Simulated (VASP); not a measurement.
Crystal: CaBeBC.

```xyz
4
Lattice="3.3087 0.0000 0.0000 -1.6544 2.8654 0.0000 0.0000 0.0000 5.1304" Properties=species:S:1:pos:R:3 pbc="T T T"
Ca    0.0000    1.9103    2.7117
Be    0.0000    0.0000    5.0213
B     1.6544    0.9551    0.7594
C     1.6544    0.9551    4.4549
```

The cell was built by a generator and needn't be a form met in nature.

- Program: VASP 6.6.1
- Task: relaxation of cell and atoms
- Functional: RPBE
- Potentials or basis: VASP PAW PBE potentials, release 64 (Ca_sv, Be, B, C)
- Cutoff: 600 eV
- k mesh: 7 × 7 × 4
- Occupations: fermi-dirac, width 0.05 eV
- Spin: no spin polarisation

At the start: pressure 3.1 GPa; volume 12.16 Å³/atom.

How do energy, volume and symmetry change on relaxing?

Over 17 steps the energy falls by 3.5 meV/atom and the volume is 12.55 Å³/atom (+3.2 %); space group P3m1 (No. 156, to 0.05 Å).

Step by step:
| step | energy change (eV) | largest force (eV/Å) | pressure (GPa) | volume (Å³) |
| --- | --- | --- | --- | --- |
| 1 | 0.0000 | 0.2041 | 3.13 | 48.64 |
| 2 | 0.0021 | 0.9981 | -1.56 | 50.33 |
| 3 | -0.0086 | 0.3920 | 0.85 | 49.43 |
| 4 | -0.0116 | 0.2938 | -0.53 | 50.69 |
| 5 | -0.0140 | 0.0175 | -0.01 | 50.18 |
| 6 | -0.0140 | 0.0170 | 0.00 | 50.17 |
| 7 | -0.0141 | 0.0160 | 0.06 | 50.15 |
| 8 | -0.0141 | 0.0230 | 0.10 | 50.13 |
| 9 | -0.0141 | 0.0120 | 0.07 | 50.14 |
| 10 | -0.0141 | 0.0174 | 0.07 | 50.15 |
| 11 | -0.0141 | 0.0225 | 0.04 | 50.15 |
| 12 | -0.0141 | 0.0160 | 0.03 | 50.16 |
| 13 | -0.0141 | 0.0083 | 0.01 | 50.18 |
| 14 | -0.0141 | 0.0080 | 0.01 | 50.18 |
| 15 | -0.0141 | 0.0062 | 0.02 | 50.19 |
| 16 | -0.0141 | 0.0030 | 0.00 | 50.19 |
| 17 | -0.0141 | 0.0040 | -0.03 | 50.20 |

Final structure:
```
CELL_PARAMETERS angstrom
3.34700 0.00000 0.00000
-1.67349 2.89858 0.00000
0.00000 0.00000 5.17464
ATOMIC_POSITIONS crystal
Ca 0.33333 0.66667 0.52808
Be 0.00000 0.00000 0.97967
B 0.66667 0.33333 0.14735
C 0.66667 0.33333 0.86853
```

Caveat: the PAW data sets were made with another functional, which shifts forces and pressure a little.

The RPBE cell relaxation behind this (4 atoms in its input) took 5.7 min (wall time) on one MPI rank of Intel Xeon Platinum 8488C (Sapphire Rapids). Command: `mpirun -np 1 vasp_std > vasp.out`. The host was shared with other jobs.
